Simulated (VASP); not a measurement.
The system is AlP.

```
Al P
1.0
     3.85519    0.00000    0.00000
    -1.92759    3.33869    0.00000
     0.00000    0.00000    4.81873
Al P
2 2
Direct
  0.33333 0.66667 0.25000
  0.66667 0.33333 0.75000
  0.66667 0.33333 0.25000
  0.33333 0.66667 0.75000
```

The cell was built by a generator and needn't be a form met in nature.

| Quantity | Value |
| --- | --- |
| Program | VASP 6.6.1 |
| Task | relaxation of cell and atoms |
| Functional | PBE |
| Potentials or basis | VASP PAW PBE potentials, release 64 (Al, P) |
| Cutoff | 600 eV |
| k mesh | 12 × 12 × 6 |
| Occupations | fermi-dirac, width 0.02 eV |
| Spin | no spin polarisation |

At the start: pressure 31.6 GPa; volume 15.51 Å³/atom.

Question: Where does the relaxation end?

Answer: Over 10 steps the energy falls by 359.6 meV/atom and the volume is 19.88 Å³/atom (+28.2 %); space group P6_3/mmc (No. 194, to 0.05 Å).

The path:
| step | energy change (eV) | largest force (eV/Å) | pressure (GPa) | volume (Å³) |
| --- | --- | --- | --- | --- |
| 1 | 0.0000 | 0.0000 | 31.59 | 62.02 |
| 2 | -0.8624 | 0.0000 | -9.89 | 93.69 |
| 3 | -1.3826 | 0.0000 | -0.42 | 79.04 |
| 4 | -1.3825 | 0.0000 | -0.03 | 78.68 |
| 5 | -1.4275 | 0.0000 | 0.37 | 78.67 |
| 6 | -1.4362 | 0.0000 | 0.87 | 78.63 |
| 7 | -1.4381 | 0.0000 | -0.38 | 79.90 |
| 8 | -1.4386 | 0.0000 | -0.01 | 79.51 |
| 9 | -1.4386 | 0.0000 | -0.03 | 79.52 |
| 10 | -1.4386 | 0.0000 | -0.02 | 79.53 |

Final structure:
```
Al P
1.0
     4.08443    0.00000    0.00000
    -2.04222    3.53722    0.00000
     0.00000    0.00000    5.50479
Al P
2 2
Direct
  0.33333 0.66667 0.25000
  0.66667 0.33333 0.75000
  0.66667 0.33333 0.25000
  0.33333 0.66667 0.75000
```

Caveat: the volume moved by over 15 % at a fixed basis, so the end points are rough.

The PBE cell relaxation behind this (4 atoms in its input) took 3.3 min on one MPI rank of AMD EPYC 9R45 (Zen 5). Command: `mpirun -np 1 vasp_std > vasp.out`. The host was shared with other jobs, which can slow a run.
